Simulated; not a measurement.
Calculated with an electronic-structure code: Nb$_{3}$Ir, single run

Launch command:

```bash
dft run input.yaml --threads 1 --pin off --max-ram 2560MiB --backend cpu --events-out ev --progress --plain --runs-dir out
```

Input:

```yaml
crystal:
  lattice:
    - [5.035049, 0.0, 0.0]
    - [0.0, 5.035049, 0.0]
    - [0.0, 0.0, 5.035049]
  atoms:
    - { symbol: Ir, position: [0.0, 0.0, 0.0] }
    - { symbol: Ir, position: [0.5, 0.5, 0.5] }
    - { symbol: Nb, position: [0.25, 0.0, 0.5] }
    - { symbol: Nb, position: [0.5, 0.75, 0.0] }
    - { symbol: Nb, position: [0.75, 0.0, 0.5] }
    - { symbol: Nb, position: [0.5, 0.25, 0.0] }
    - { symbol: Nb, position: [0.0, 0.5, 0.75] }
    - { symbol: Nb, position: [0.0, 0.5, 0.25] }
  symmetry: { tolerance: 0.0003 }
kpoints:
  mp_grid: { grid: [4, 4, 4], shift: [0, 0, 0] }
magnetization:
  spin_polarized: false
scf:
  occupations: { method: fermi_dirac }
  eigensolver: { kind: davidson }
hamiltonian:
  pseudopotentials: { kind: paw }
  xc: pbe
basis:
  ecutwfc: 420
output:
  forces: true
  stress: true
  eigenvalues: true
```

Origin of the cell: a known structure type with other elements, at an estimated volume, so it need not be a known compound.

The smearing width isn't typed, so it takes its default of 0.1 eV.

Output (shortened):

```
Pseudopotentials: kind: paw
Pseudopotential: Ir, paw, valence charge 17, recommended cutoff 420 eV (normal), Ir.paw
Pseudopotential: Nb, paw, valence charge 13, recommended cutoff 420 eV (normal), Nb.paw
Functional definition: PBE
  exchange = pbe_x(kappa = kappa, mu = beta*pi^2/3)
  correlation = pbe_c(beta = beta)
Crystal: 8 atoms, lattice volume = 127.647 Å³
Basis set: ecut = 420 eV, 2517 PW (Γ), exchange–correlation on 72×72×72 points (8 copies of the dense FFT grid, shifted against one another)
Bands: 68, of which v1, the nominal top of the filled ones, is band 56 counted from 1 (55 counted from 0)
Symmetry: 48 space group operations
Space group: Pm-3n (ITA 223), of the structure as read, at distance tolerance 1.5e-3 Å
k-points: 10 of 64
[… 4 lines left out …]
Initial density: superposition of atomic densities (neutral atoms: chi_scale 0, normalization atom), corrected by the library's trained network
Functional: x = pbe(κ = 0.804, μ = 0.219515), c = pbe(β = 0.066725)
SCF iter   1: F=—  HF=-51187.477856 eV  Δρ=1.03e-2  dr2=2.10e-1
SCF iter   2: F=—  HF=-51187.459318 eV  Δρ=5.31e-3  dr2=5.72e-2
SCF iter   3: F=—  HF=-51187.454731 eV  Δρ=8.63e-4  dr2=8.92e-4
SCF iter   4: F=—  HF=-51187.454627 eV  Δρ=2.45e-4  dr2=1.12e-4
SCF iter   5: F=—  HF=-51187.454619 eV  Δρ=8.00e-5  dr2=1.61e-5
SCF iter   6: F=—  HF=-51187.454567 eV  Δρ=1.01e-5  dr2=2.08e-7
SCF iter   7: F=-51187.454568 eV  HF=-51187.454568 eV  Δρ=2.20e-6  dr2=1.13e-8
SCF 1 converged in 7 iterations: F = -51187.454568 eV  dr2 = 1.13e-8
SCF converged after 7 iterations
Free energy (F): -51187.454568 eV
Harris-Foulkes:  -51187.454568 eV  (|F-HF|=9.79e-9)
Internal energy: -51187.281116 eV  (E = F + TS)
E sigma→0 (E₀):  -51187.367842 eV
Entropy (-TS):   -0.173452 eV (-21.681 meV/atom)
Fermi energy:    21.265920 eV
--- Per-component energies (eV) ---
  E_band       = -492.859048
  E_kinetic    = 3636.200475
  E_local      = -6361.949732  (includes V_loc(G=0)·N_el)
  E_nonlocal   = 861.931114
  E_hartree    = 2186.968274
  E_xc         = -1599.983365
  E_vxc        = -1892.383896  (∫ρ·V_xc dr)
  E_paw        = -36887.587613  (= ΣΔE_a)
  E_vpaw       = -1110.598654  (= ΣTr[D̂ρ^β])
  E_aug_tail   = 0.000166  (compensation charges beyond the density's cutoff)
  E_ewald      = -13022.860437
  E_smearing   = -0.173452  (= −TS)
  Σ components = -51187.454568   (vs F -51187.454568, Δ=0.00e0)
--- Forces (eV/Å), atoms counted from 1 ---
  atom   1  Ir     0.000000    -0.000000    -0.000000
  atom   2  Ir     0.000000    -0.000000     0.000000
  atom   3  Nb    -0.000000    -0.000000     0.000000
  atom   4  Nb     0.000000     0.000000     0.000000
  atom   5  Nb    -0.000000     0.000000     0.000000
  atom   6  Nb    -0.000000    -0.000000     0.000000
  atom   7  Nb     0.000000     0.000000    -0.000000
  atom   8  Nb     0.000000     0.000000     0.000000
  max |Σ_I F_I| component: 1.39e-17 eV/Å
--- Stress (GPa, compression-positive) ---
       18.851557       0.000000      -0.000000
       -0.000000      18.851557       0.000000
        0.000000       0.000000      18.851557
  P = ⅓ Tr σ = 18.8516 GPa (188.516 kbar)
```

Caveats: no moments, though an odd count or open d shells may carry them; no spin-orbit coupling, though heavy elements are present; the k mesh is coarse if the cell is a metal.

Time: 6.6 s on 1 thread of Arm Neoverse V2, with other jobs on the host, peak memory 0.39 GiB, from the program's own first density.
